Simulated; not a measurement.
The calculation used DFT PBE, scalar-relativistic, plane waves, PAW, and for the lanthanide a 4f-in-core norm-conserving potential. Settings: cutoff 660 eV, Γ-centred meshes spaced at most about 0.3 Å⁻¹, and about 0.25 Å⁻¹ or finer for metals (2π included), Gaussian smearing. No spin polarisation.

All energies are static (0 K, no zero-point motion).

Two relaxed structures of NdAs:

A.

```
Nd As
1.0
     3.67861    0.00000    0.00000
     0.00000    3.67861    0.00000
     0.00000    0.00000    3.67861
Nd As
1 1
Direct
  0.50000 0.50000 0.50000
  0.00000 0.00000 0.00000
```

B.

```
Nd As
1.0
     2.29142   -2.89886    0.00000
     2.29142    2.89886    0.00000
     0.00000    0.00000    3.86797
Nd As
1 1
Direct
  0.00000 0.00000 0.50000
  0.50000 0.50000 0.00000
```

Task: Which would you expect to be lower, and how large is the difference?

Result: B is lower, by 58 meV/atom. A has the caesium chloride type, space group Pm-3m (No. 221), 24.9 Å³/atom and no gap on its mesh; B has space group Cmmm (No. 65), 25.7 Å³/atom and no gap. Counting As atoms around Nd (those within 1.25 times the shortest such distance or 1.15 times the sum of covalent radii, 1.27 where that leaves under three; a plus sign parts nearer from farther groups), A has Nd 8 and B has Nd 4+4. The lower one is the more open, so pressure narrows the difference. Origin: A, invented, matching a Materials Project cell; B, invented. The lowest form computed isn't among them: it has the rock salt type, space group Fm-3m (No. 225), 27.4 Å³/atom, is reached from a cell as deposited in COD and lies 0.39 eV/atom below the best shown.

Cells relaxed within their symmetry can be saddle points. Some candidate types were left out of the draw beforehand, so a known form may be missing.

The lanthanide is trivalent by construction, without f bands, f moments or other valences.
